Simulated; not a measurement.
The cell is wurtzite InSb; cell and atoms were relaxed with r2SCAN. It is hexagonal, P6_3mc (No. 186); conventional cell a = 4.625 Å, c = 7.610 Å, 35.24 Å³ an atom. In has 4 Sb at 2.84–2.85 Å; Sb has 4 In at 2.84–2.85 Å.

```
In Sb
1.0
     4.62472    0.00000    0.00000
    -2.31236    4.00512    0.00000
     0.00000    0.00000    7.61007
In Sb
2 2
Direct
  0.33333 0.66667 0.00049
  0.66667 0.33333 0.50049
  0.33333 0.66667 0.37451
  0.66667 0.33333 0.87451
```

The questions ask for values computed with an electronic-structure code on this geometry. All values are calculated for a non-magnetic cell, which may be hypothetical.

Given (6×6×4 mesh): The r2SCAN gap is direct at Γ: 0.05 eV. (With 0.02 eV of smearing so small a gap leaves both edges partly filled, and it could close between the points sampled.)

(1) What does LDA give for the gap (6×6×4 mesh)?

(2) How does the gap change from r2SCAN to PBE (6×6×4)?

(3) How does the gap change from r2SCAN to HSE06 (6×6×2)?

Results:

(1) With LDA the gap closes, the bands meeting at Γ.

(2) With PBE the gap closes, the bands meeting at Γ.

(3) HSE06 gives a direct gap of 0.27 eV at Γ. The gap differs by +0.22 eV from r2SCAN's.

Spin-orbit coupling is left out, which matters wherever the heavy atoms make up the band edges.

The meshes of the hybrids are coarse, so their gaps aren't converged to the digits shown.

Wall time of the runs with 4 atoms in the input: LDA single point, 7 s; r2SCAN single point, 13 s; PBE band structure, 16 s; PBE relaxation, 20 s; r2SCAN relaxation, 42 s; HSE06 single point, 3.1 min. They ran on 2 threads of Arm Neoverse V1. Each time covers all that its run computed. The hosts were shared with other jobs. The program was a development build.
